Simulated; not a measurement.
## Two states of RuF3

```xyz
8
Lattice="0.0000 4.0383 4.0383 4.0383 0.0000 4.0383 4.0383 4.0383 0.0000" Properties=species:S:1:pos:R:3 pbc="T T T"
Ru    0.0000    0.0000    0.0000
Ru    4.0383    4.0383    4.0383
F     2.0191    4.0383    4.0383
F     6.0574    4.0383    4.0383
F     4.0383    2.0191    4.0383
F     4.0383    6.0574    4.0383
F     4.0383    4.0383    2.0191
F     4.0383    4.0383    6.0574
```

Level: PBE, with U_eff = 3.37 eV on Ru d (all-electron-ortho-atomic projectors); 420 eV; 5×5×5 Γ-centred mesh; fermi-dirac occupations (width 0.093 eV); the program, fixed geometry.

State A: Ru1 up, Ru2 down (collinear spin). State B: Ru1 up, Ru2 up (collinear spin).

**Question.** Compare the two self-consistent states.

**Answer.** State A is lower by 1.1 meV an atom at zero smearing.

```
state  free energy (meV/atom)  largest moment in a small sphere (μB)  net moment (μB/cell)  gap on mesh (eV)  pressure (GPa)  largest force (eV/Å)
    A                     0.0                                   0.64                  0.00              1.07            -1.0                  0.03
    B                     1.0                                   0.65                  2.00              0.74            -1.0                  0.27
```

Origin: a known structure type with other elements, at an estimated volume, so it need not be a known compound. Caveats: the state breaks the symmetry of the cell; an odd or shifted mesh can miss the band edges, so this level's true gap may be smaller.

Time and hardware: of two timed runs behind this (inputs of 8 atoms), the shorter took 3.5 min of wall time and the longer 4.7 min, on one thread (processor not recorded). The program was a development build.
